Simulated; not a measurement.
An input for a plane-wave PAW code:

```yaml
crystal:
  lattice:
    - [5.8888388339, 0.0, 0.0]
    - [0.0, 5.8888388339, 0.0]
    - [0.0, 0.0, 3.5156843611]
  atoms:
    - { symbol: Ce, position: [0.5, 0.0, 0.4002205041] }
    - { symbol: Ce, position: [0.0, 0.5, 0.5997794959] }
    - { symbol: Sb, position: [0.0, 0.0, 0.0] }
    - { symbol: Sb, position: [0.5, 0.5, 0.0] }
basis:
  ecutwfc: 420
  ecutrho_ratio: 4
kpoints:
  mp_grid: { grid: [6, 6, 8] }
hamiltonian:
  xc: pbe
  hubbard: { sites: [{ species: Ce, l: f, u_eff: 5.0 }] }
scf:
  occupations: { method: gaussian, width: 0.05 }
output:
  forces: true
  stress: true
  eigenvalues: true
  populations: true
  hubbard: { sites: [{ species: Ce, l: f }] }
```

Launched as:
```sh
dft run input.yaml --threads 2 --pin off --max-ram 2662MiB --backend cpu --events-out ev --progress --plain --runs-dir out
```

This is a trial structure: such lanthanide and actinide compounds mostly take the rock-salt structure.

Output, machine lines left out:

```
Ce: projections on atomic orbitals take those of the free atom [Kr 4d10] 4f1 5s2 5p6 5d1 6s2, of charge +0.00 (hamiltonian.pseudopotentials.projection_atoms); the dataset's partial waves leave at most 1.4e-5 of an orbital's norm unspanned inside its sphere
Sb: projections on atomic orbitals take those of the free atom [Kr] 4d10 5s2 5p3, of charge +0.00 (hamiltonian.pseudopotentials.projection_atoms); the dataset's partial waves leave at most 3.6e-6 of an orbital's norm unspanned inside its sphere
band count auto-derived: 46, from the close of a first SCF at 33 (N_el = 54.0; filled up to band 27; 33 by the electrons, moments and atoms)
Pseudopotentials: kind: paw
Pseudopotential: Ce, paw, valence charge 12, recommended cutoff 420 eV (normal), Ce.paw
Pseudopotential: Sb, paw, valence charge 15, recommended cutoff 420 eV (normal), Sb.paw
Crystal: 4 atoms, lattice volume = 121.918 Å³
Basis set: ecut = 420 eV, 2375 PW (Γ), exchange–correlation on 80×80×48 points (8 copies of the dense FFT grid, shifted against one another)
Bands: 33, of which v1, the nominal top of the filled ones, is band 27 counted from 1 (26 counted from 0)
Symmetry: 16 space group operations
Space group: P4/nmm (ITA 129), of the structure as read, at distance tolerance 5.0e-5 Å
k-points: 50 of 288
Initial density: superposition of atomic densities (chi_scale 0.1, normalization cell, long waves of neutral atoms under a Hubbard term (reshape's long-wave potential 0.00 eV rms, cloud 3.43 Å wide))
Initial wavefunctions: pseudopotential atomic-orbital guess
Functional: x = pbe(κ = 0.804, μ = 0.21951), c = pbe(β = 0.06672)
```

SCF trace (energy estimate counted from the last row; the run made several SCF loops, for ionic steps, more bands or searches for a lower state, numbered loop.iteration):
| iteration | ΔE (eV) | density residual (eV) |
| --- | --- | --- |
| 1.1 | -7.856 | 2.11e1 |
| 1.2 | 0.187 | 3.37e0 |
| 1.3 | -1.985 | 5.42e1 |
| 1.4 | 0.018 | 1.43e1 |
| 1.5 | -1.477 | 1.74e1 |
| 1.6 | -11.850 | 1.48e2 |
| 1.7 | -12.361 | 1.70e2 |
| 1.8 | -10.502 | 1.52e2 |
| 1.9 | 2.788 | 3.23e1 |
| 1.10 | 7.018 | 1.14e1 |
| 1.11 | 3.131 | 1.72e0 |
| 1.12 | -0.123 | 2.91e0 |
| 1.13 | 0.005 | 3.84e-2 |
| … | … | … |
| 1.22 | 0.000 | 1.86e-8 |
| 2.1 | 1.0e-06 | 1.80e-8 |
| 2.2 | 0.000 | 4.57e-9 |
| 2.3 | 0.000 | 1.16e-9 |

```
SCF 2 converged in 3 iterations: F = -26119.651531 eV  dr2 = 1.16e-9
SCF converged after 25 iterations (22 of them on 33 bands)
Free energy (F): -26119.651531 eV
E sigma→0 (E₀):  -26119.642092 eV
Entropy (-TS):   -0.018877 eV (-4.719 meV/atom)
Fermi energy:    12.260606 eV
--- Forces (eV/Å), atoms counted from 1 ---
  atom   1  Ce     0.00000000     0.00000000     0.22868215
  atom   2  Ce     0.00000000     0.00000000    -0.22868215
  atom   3  Sb     0.00000000     0.00000000     0.00000000
  atom   4  Sb     0.00000000     0.00000000     0.00000000
--- Stress (GPa, compression-positive) ---
       -2.896257       0.000000       0.000000
        0.000000      -2.896257       0.000000
        0.000000       0.000000      -0.285550
  P = ⅓ Tr σ = -2.0260 GPa (-20.260 kbar)
--- Band table (eV; the first three rows and the last of 50) ---
  k-point 0: bands = ["-23.0382", "-23.0134", "-16.4705", "-16.4669", "-16.4314", "-16.4314", "-16.4298", "-16.4298", "-16.3785", "-16.3785", "-16.3675", "-16.3565", "-5.9928", "-5.9928", "-5.7727", "-5.7727", "-5.2234", "-5.2133", "1.9010", "2.6761", "9.6217", "9.6217", "10.9850", "11.1244", "11.3738", "11.6316", "11.6316", "12.0766", "12.2235", "13.8772", "13.9539", "14.2468", "14.2468", "14.3583", "14.3583", "14.4994", "14.5120", "14.5120", "14.6093", "14.6288", "14.6288", "14.6443", "15.0227", "15.3956", "15.3956", "15.6452"]
  k-point 1: bands = ["-23.0233", "-22.9989", "-16.4637", "-16.4601", "-16.4337", "-16.4337", "-16.4318", "-16.4318", "-16.3788", "-16.3783", "-16.3672", "-16.3563", "-5.9667", "-5.9667", "-5.7550", "-5.7550", "-5.4053", "-5.3655", "2.1001", "2.8383", "9.4838", "9.4838", "11.0725", "11.2638", "11.5360", "11.5360", "11.8535", "11.8815", "12.2090", "13.0853", "13.2264", "14.1911", "14.1911", "14.3702", "14.3702", "14.4716", "14.4716", "14.5295", "14.5798", "14.5882", "14.5882", "14.6425", "14.7829", "14.9054", "15.2642", "15.2642"]
  k-point 2: bands = ["-22.9871", "-22.9639", "-16.4474", "-16.4436", "-16.4391", "-16.4391", "-16.4369", "-16.4369", "-16.3798", "-16.3778", "-16.3666", "-16.3559", "-5.9019", "-5.9019", "-5.8020", "-5.7263", "-5.7121", "-5.7121", "2.6412", "3.3014", "9.1358", "9.1358", "9.8663", "10.4721", "11.2293", "11.2293", "11.6605", "12.1770", "12.4406", "13.2910", "13.7077", "14.1910", "14.1910", "14.3544", "14.3544", "14.4600", "14.4600", "14.4895", "14.5898", "14.5898", "14.6310", "14.6381", "15.0017", "15.0179", "15.2584", "15.2584"]
  k-point 49: bands = ["-22.9253", "-22.9253", "-16.4433", "-16.4433", "-16.4431", "-16.4431", "-16.4224", "-16.4224", "-16.3797", "-16.3797", "-16.3606", "-16.3606", "-6.2471", "-6.2471", "-5.8520", "-5.8520", "-5.6496", "-5.6496", "3.7137", "3.7137", "8.9172", "8.9172", "10.1236", "10.1236", "11.3970", "11.3970", "11.9303", "11.9303", "12.8575", "12.8575", "12.9696", "12.9696", "13.6567", "13.6567", "14.2698", "14.2698", "14.3396", "14.3396", "14.4891", "14.4891", "14.6075", "14.6075", "14.7109", "14.7109", "14.7135", "14.7135"]
--- Löwdin populations: 4 sites ---
  site symbol       q [e]
     0     Ce     11.8826
     1     Ce     11.8826
     2     Sb     15.0780
     3     Sb     15.0780
--- Occupation matrices: 2 shells (run DFT+U table (all-electron-ortho-atomic); ε = 2.93e-4) ---
  Ce0 f_4F -      Tr n = 0.5142  λ = 0.003 0.005 0.005 0.005 0.006 0.006 0.484
  Ce1 f_4F -      Tr n = 0.5142  λ = 0.003 0.005 0.005 0.005 0.006 0.006 0.484
```

In short (PBE+U): pressure -2.0 GPa, gap on the mesh zero (metallic), largest force component 0.229 eV/Å.

Run time: 39 s on 2 threads of Arm Neoverse V2, on a shared host, peak memory 0.69 GiB.

Spin–orbit coupling, which matters for such heavy elements, is left out. Spin polarisation wasn't allowed in this run, so with an open shell this may not be the ground state.
